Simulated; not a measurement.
**KLuSe2: a single point and what it writes**

Aim: for KLuSe2, a known structure type filled with other elements, at an estimated volume, find its forces and stress, its levels, and how its atoms share the electrons. The atoms and the cell stay fixed.

All numbers below are computed with an electronic-structure code (DFT, PBE, no spin polarisation, plane waves, PAW).

### 1 The structure

The structure is trigonal, space group R-3m (No. 166). The conventional cell has a = 4.114 Å, b = 4.114 Å, c = 22.219 Å, α = 90.00°, β = 90.00°, γ = 120.00°. Around K (site symmetry -3m) lie 6 Se at 3.23 Å. Around Lu (site symmetry -3m) lie 6 Se at 2.81 Å. Se (site symmetry 3m) has 3 Lu at 2.81 Å and 3 K at 3.23 Å as nearest neighbours.

As a file:

```
CELL_PARAMETERS angstrom
4.11406 0.00000 0.00000
-2.05703 3.56288 0.00000
-2.05703 1.18763 7.40618
ATOMIC_POSITIONS crystal
K 0.00000 0.00000 0.00000
Lu 0.50000 0.50000 0.50000
Se 0.23463 0.76537 0.70389
Se 0.76537 0.23463 0.29611
```

Its first density is an earlier solution for the same cell, read from a checkpoint.

### 2 Self-consistent run

File input.yaml:

```yaml
crystal:
  lattice:
    - [4.114058, 0.0, 0.0]
    - [-2.057029, 3.562884, 0.0]
    - [-2.057029, 1.187628, 7.406177]
  atoms:
    - { symbol: K, position: [0.0, 0.0, 0.0] }
    - { symbol: Lu, position: [0.5, 0.5, 0.5] }
    - { symbol: Se, position: [0.23463, 0.76537, 0.70389] }
    - { symbol: Se, position: [0.76537, 0.23463, 0.29611] }
  symmetry: { tolerance: 0.0003 }
kpoints:
  mp_grid: { grid: [7, 7, 7], shift: [0, 0, 0] }
  band_path:
    path:
      - [0.0, 0.0, 0.0]
      - [0.0, 0.0, 0.5]
      - [0.63238114, -0.31619057, 0.18380943]
      - [0.68380943, -0.36761886, -0.18380943]
      - [0.5, 0.0, 0.0]
      - [0.0, 0.0, 0.0]
      - [0.68380943, -0.34190471, -0.34190471]
      - [0.65809529, -0.34190471, 0.0]
      - [0.5, -0.5, 0.0]
      - [0.0, 0.0, 0.0]
    npoints: 6
magnetization:
  spin_polarized: false
scf:
  occupations: { method: fermi_dirac }
  lower_state_search: "off"
  max_iter: 200
hamiltonian:
  pseudopotentials: { kind: paw }
  xc: pbe
basis:
  ecutwfc: 420
  fft_grid_basis: typed
output:
  forces: true
  stress: true
  eigenvalues: true
  bader: true
  populations: true
  elf: true
  write_potential: true
  volumetric_format: npy
  dos:
    e_range: [-12, 8]
    de: 0.05
    projected: { site_lists: { K: [K], Lu: [Lu], Se: [Se] } }
checkpoint:
  read: saved_state
```

What it wrote, shortened:

```text
Warning: crystal.lattice misses the space group found at crystal.symmetry.tolerance 3.0e-4 in a digit that the deck types, which is why this is a warning: making the lattice exact moves one of its numbers by a whole unit of that number's last typed decimal, or more. The operation that it [...]
Warning: checkpoint.read: basis.xc_grid differs: saved 1, current 2 (points along each axis for each point of the dense box; where the key is left out runs that use forces, runs that use the stress, dielectric runs by a finite field, finite-displacement phonons, runs of [...]
Warning: RAYON_NUM_THREADS=1 ignored (pool sized by the plan → 1); use --threads N
Lu: projections on atomic orbitals take those of the free atom [Kr 4d10] 4f14 5s2 5p6 5d1 6s2, of charge +0.00 (hamiltonian.pseudopotentials.projection_atoms); the dataset's partial waves leave at most 5.1e-5 of an orbital's norm unspanned inside its sphere
[...]
Pseudopotentials: kind: paw
Pseudopotential: K, paw, valence charge 9, recommended cutoff 420 eV (normal), K.paw
Pseudopotential: Lu, paw, valence charge 25, recommended cutoff 420 eV (normal), Lu.paw
Pseudopotential: Se, paw, valence charge 16, recommended cutoff 420 eV (normal), Se.paw
Functional definition: PBE
[...]
Crystal: 4 atoms, lattice volume = 108.559 Å³
Basis set: ecut = 420 eV, 2107 PW (Γ), exchange–correlation on 60×60×108 points (8 copies of the dense FFT grid, shifted against one another)
Bands: 40, of which v1, the nominal top of the filled ones, is band 33 counted from 1 (32 counted from 0)
Symmetry: 12 space group operations
Space group: R-3m (ITA 166), of the structure as read, at distance tolerance 1.4e-3 Å
k-points: 44 of 343
[...]
SCF iter   1: F=—  HF=-27215.164256 eV  |F-HF|=—  |Δ(HF+E_count)|=         —  Δρ=7.14e-4  dr2=1.60e-3  ethr=2.32e-6  ⟨swp⟩=3.1  Hψ=12861  notcnv=0
[...]
SCF iter   7: F=-27215.164553 eV  HF=-27215.164553 eV  |F-HF|=3.36e-8  |Δ(HF+E_count)|=   4.28e-7  Δρ=6.58e-6  dr2=6.52e-8  ethr=1.52e-10  ⟨swp⟩=11.9  Hψ=18857  notcnv=0
[...]
NSCF: frozen V_eff on 55 k-points
SCF converged after 7 iterations
Free energy (F): -27215.164553 eV
[...]
E sigma→0 (E₀):  -27215.164549 eV
Entropy (-TS):   -0.000008 eV (-0.002 meV/atom)
Fermi energy:    9.056063 eV
[...]
--- Forces (eV/Å), atoms counted from 1 ---
  atom   1  K     -0.00000000     0.00000000     0.00000000
  atom   2  Lu     0.00000000     0.00000000     0.00000000
  atom   3  Se    -0.00000000     0.00000000     0.15540495
  atom   4  Se    -0.00000000    -0.00000000    -0.15540495
[...]
--- Stress (GPa, compression-positive) ---
        1.759203      -0.000000       0.000000
        0.000000       1.759203      -0.000000
        0.000000      -0.000000       3.045687
  P = ⅓ Tr σ = 2.1880 GPa (21.880 kbar)
--- Band table (eV; the first three rows and the last of 44) ---
[...]
--- Löwdin populations: 4 sites ---
  site symbol       q [e]
     0      K      8.2683
     1     Lu     24.3941
     2     Se     16.6038
     3     Se     16.6038
  spilling = 0.001971 (of n_electrons = 66.000000)
--- Bader charges: 4 sites ---
  site symbol  charge [e]  shift [e]
     0      K      0.7696     0.0000
     1     Lu      1.8408     0.0002
     2     Se     -1.3052     0.0001
     3     Se     -1.3053     0.0001
  estimated error of the sums over rays = 4.3e-4 e
```

Wall time 37 s (1 thread, shared host); peak memory 0.47 GiB.

### 3 Forces on the atoms, stress on the cell

The largest forces, with each atom's nearest neighbour:

```
atom  force (eV/Å)  nearest  distance (Å)             direction
 Se3         0.155      Lu2          2.81  (others are as near)
 Se4         0.155      Lu2          2.81  (others are as near)
```

Diagonalising the stress gives 1.76, 1.76, 3.05 GPa, so P = 2.19 GPa (positive in compression).

### 4 Bands along the path

From bands.tsv, levels at the corners of the path, in eV from the valence-band top on the mesh:

```
point  band 31  band 32  band 33  band 34  band 35  band 36
    Γ    -0.28     0.00     0.00     3.02     3.23     3.23
    T    -1.29    -0.14    -0.14     3.12     3.30     3.30
   H2    -1.58    -1.41    -1.38     3.31     4.10     4.44
   H0    -1.58    -1.41    -1.38     3.31     4.10     4.44
    L    -1.52    -1.37    -1.06     2.37     4.49     4.54
    Γ    -0.28     0.00     0.00     3.02     3.23     3.23
   S0    -1.57    -1.43    -1.39     3.33     4.26     4.30
   S2    -1.57    -1.43    -1.39     3.33     4.26     4.30
    F    -1.60    -0.98    -0.97     1.95     4.18     4.82
    Γ    -0.28     0.00     0.00     3.02     3.23     3.23
```

The same bands between the corners:

```
distance (1/Å)  band 33  band 34
          0.00     0.00     3.02
          0.14    -0.03     3.11
          0.28    -0.10     3.13
          0.42    -0.14     3.12
          0.75    -0.56     3.12
          1.07    -0.79     3.13
          1.39    -1.38     3.31
          1.49    -1.39     3.33
          1.59    -1.39     3.33
          1.69    -1.38     3.31
          1.87    -1.40     3.43
          2.06    -1.33     2.82
          2.25    -1.06     2.37
          2.55    -0.79     2.51
          2.84    -0.29     2.92
          3.14     0.00     3.02
          3.49    -0.33     3.31
          3.84    -0.95     3.49
          4.19    -1.39     3.33
          4.28    -1.40     3.36
          4.38    -1.40     3.36
          4.47    -1.39     3.33
          4.63    -1.21     2.87
          4.79    -1.04     2.27
          4.96    -0.97     1.95
          5.26    -0.86     2.34
          5.57    -0.36     2.93
          5.88     0.00     3.02
```

### 5 Density of states

Counts of states in windows (eV from the Fermi level; tetrahedra), total and projected:

```
from    to  total  Lu d   Lu f  Se p
-6.0  -5.0  14.00  0.01  13.90  0.09
-5.0  -4.0   1.61  0.21   0.03  1.07
-4.0  -3.0   2.56  0.35   0.01  1.97
-3.0  -2.0   5.39  0.87   0.03  4.29
-2.0  -1.0   2.44  0.11   0.02  2.21
-1.0   0.0   0.00  0.00   0.00  0.00
 0.0   1.0   0.00  0.00   0.00  0.00
 1.0   2.0   1.27  0.93   0.00  0.11
 2.0   3.0   1.90  1.37   0.00  0.15
 3.0   4.0   3.90  2.35   0.00  0.27
```

On the mesh the valence top lies at -0.98 eV and the conduction bottom at 1.01 eV on this scale.

### 6 How the electrons are shared

By element, from the tables in the log (a charge is positive for electrons lost): Löwdin charges also hold the electrons that the projection spills.

```
element  atoms  Bader charge (e)  Bader volume (Å³)  Löwdin charge (e)
      K      1             +0.77               20.8              +0.73
     Lu      1             +1.84               15.1              +0.61
     Se      2             -1.31               36.3              -0.60
```

The Löwdin projection spills 0.2 % of the electrons and depends on the orbitals chosen; where it disagrees with Bader's partition, neither is an observable.

### 7 Maps of the fields

Maps in the plane spanned by a and b at height 0.500 along c (axes of the input's cell), one cell: a runs left to right (12 points from zero), b bottom to top (12 points), 120° apart. Near the nuclei they are pseudo-fields.

Valence density. Values in e/Å³, 12 rows by 12 columns:
```
 0.10  0.12  0.13  0.13  0.12  0.10  0.10  0.11  0.12  0.12  0.11  0.10
 0.12  0.13  0.14  0.13  0.12  0.11  0.13  0.18  0.22  0.18  0.13  0.11
 0.12  0.13  0.13  0.12  0.12  0.18  0.46  0.96  0.96  0.46  0.18  0.12
 0.12  0.12  0.12  0.12  0.22  0.96  3.99  6.88  3.99  0.96  0.22  0.12
 0.10  0.10  0.11  0.18  0.96  6.89 23.50 23.50  6.88  0.96  0.18  0.11
 0.10  0.10  0.13  0.46  3.99 23.50 47.50 23.50  3.99  0.46  0.13  0.10
 0.10  0.11  0.18  0.96  6.88 23.50 23.50  6.89  0.96  0.18  0.11  0.10
 0.12  0.12  0.22  0.96  3.99  6.88  3.99  0.96  0.22  0.12  0.12  0.12
 0.12  0.12  0.18  0.46  0.96  0.96  0.46  0.18  0.12  0.12  0.13  0.13
 0.12  0.11  0.13  0.18  0.22  0.18  0.13  0.11  0.12  0.13  0.14  0.13
 0.10  0.10  0.11  0.12  0.12  0.11  0.10  0.10  0.12  0.13  0.13  0.12
 0.10  0.10  0.12  0.12  0.12  0.10  0.10  0.10  0.12  0.12  0.12  0.10
```

ELF. Values, 12 rows by 12 columns:
```
0.20 0.35 0.46 0.46 0.35 0.20 0.12 0.11 0.11 0.11 0.11 0.12
0.29 0.46 0.51 0.46 0.29 0.11 0.06 0.07 0.09 0.07 0.06 0.11
0.34 0.46 0.46 0.34 0.11 0.07 0.24 0.47 0.47 0.24 0.07 0.11
0.29 0.35 0.29 0.11 0.09 0.47 0.80 0.85 0.80 0.47 0.09 0.11
0.20 0.20 0.11 0.07 0.47 0.85 0.86 0.86 0.85 0.47 0.07 0.11
0.16 0.12 0.06 0.24 0.80 0.86 0.79 0.86 0.80 0.24 0.06 0.12
0.20 0.11 0.07 0.47 0.85 0.86 0.86 0.85 0.47 0.07 0.11 0.20
0.29 0.11 0.09 0.47 0.80 0.85 0.80 0.47 0.09 0.11 0.29 0.35
0.34 0.11 0.07 0.24 0.47 0.47 0.24 0.07 0.11 0.34 0.46 0.46
0.29 0.11 0.06 0.07 0.09 0.07 0.06 0.11 0.29 0.46 0.51 0.46
0.20 0.12 0.11 0.11 0.11 0.11 0.12 0.20 0.35 0.46 0.46 0.35
0.16 0.20 0.29 0.34 0.29 0.20 0.16 0.20 0.29 0.34 0.29 0.20
```

Atoms within 0.2 Å of the plane, in fractions of a and b: Lu at (0.50, 0.50).

At the density minimum on some short contacts:

```
contact  length (Å)  minimum at (fraction)  density (e/Å³)   ELF
Lu2–Se3       2.815                   0.47           0.288  0.26
 K1–Se3       3.233                   0.45           0.089  0.05
```

### 8 What came out

| quantity | value |
| --- | --- |
| largest force | 0.155 eV/Å on Se |
| pressure | 2.2 GPa |
| formation energy (elements from separate runs) | -1.70 eV/atom |
| gap (mesh and path) | 1.95 eV, indirect |
| least direct gap | 2.87 eV |
| Bader charges | K +0.77, Lu +1.84, Se -1.31 e |

**Reading.** There is a gap of 1.95 eV, with the least direct gap at 2.87 eV; within 0.7 eV of the edges the states project mainly on Se p (92 %) below and Lu d (73 %) above. Gaps from semilocal functionals tend to lie below the measured ones. The pressure of 2.2 GPa says the cell is too small, and unequal principal stresses would change its shape. Against the elements' reference phases (K bcc, Lu hcp, Se trigonal (grey) selenium; separate runs with the same functional) the formation energy is -1.70 eV per atom, a bound cell by that test. At the density minimum between K and Se (3.23 Å) the ELF is 0.05 and the density 0.09 e/Å³, a closed-shell (ionic or weak) contact.
